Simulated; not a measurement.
MgBr2 (3R-MoS2 type), relaxed with r2SCAN+rVV10. Space group R3m (No. 160), trigonal; conventional cell a = 3.723 Å, c = 19.899 Å, 26.54 Å³ an atom. Mg has 6 Br at 2.72 Å; Br has 3 Mg at 2.72 Å.

The axes x, y and z are those of this cell:
```
CELL_PARAMETERS angstrom
1.86147 1.07472 6.63310
-1.86147 1.07472 6.63310
0.00000 -2.14944 6.63310
ATOMIC_POSITIONS crystal
Mg 0.00000 0.00000 0.00000
Br 0.41688 0.41688 0.41688
Br 0.24979 0.24979 0.24979
```

Unstrained: PBE gives an indirect gap of 3.502 eV, from T to Γ; the least direct gap is 3.591 eV at Γ. With r2SCAN the valence top lies at T and the conduction bottom at Γ, 4.256 eV higher; the smallest vertical gap, at Γ, is 4.347 eV. HSE06 gives an indirect gap of 4.622 eV, from T to Γ; the least direct gap is 4.718 eV at Γ. Meshes: PBE 8×8×8, r2SCAN 8×8×8, HSE06 6×6×6. Strains are changes of length per length. After each strain the atoms were relaxed again with r2SCAN+rVV10 within the symmetry that the strain leaves, so tilts or polar shifts that break it weren't tested; points keep the names that they have in the unstrained zone. These are computed values for a spin-unpolarised cell that may be hypothetical; none is a measurement.

(1) Estimate what uniaxial -3.46 % along z, other directions held does to the gap.

(2) Apply isotropic +2.83 % on every length. How far does the gap move, against the unstrained cell?

## Answers

(1) PBE: the gap goes from 3.502 to 3.437 eV (-0.065 eV); the edges go from T → Γ to Γ–S₀ (0.44) → Γ. r2SCAN: the gap goes from 4.256 to 4.192 eV (-0.064 eV); the edges go from T → Γ to Γ–S₀ (0.44) → Γ. HSE06: the gap goes from 4.622 to 4.580 eV (-0.042 eV); the edges go from T → Γ to Γ–S₀ (0.44) → Γ.

(2) PBE: the gap goes from 3.502 to 3.327 eV (-0.175 eV); the edges go from T → Γ to (0, 0.198, -0.208) → Γ. r2SCAN: the gap goes from 4.256 to 4.047 eV (-0.209 eV); the edges go from T → Γ to (0, 0.198, -0.208) → Γ.

Spin-orbit coupling is left out.

Where an edge lies off the special points, it is a point of the mesh or the k point where a search put PBE's edge or least direct gap, reused for the other functionals, whose own edges may lie a little apart.

Wall times with 3 atoms in the input: PBE single point (3 runs), 5.4 to 6.1 s each; r2SCAN single point (3 runs), 11 s each; HSE06 single point (2 runs), 3 to 4.6 min each. They ran on 2 to 4 threads (processor not recorded). The times give a sense of scale, and aren't a controlled comparison. The program was a development build.
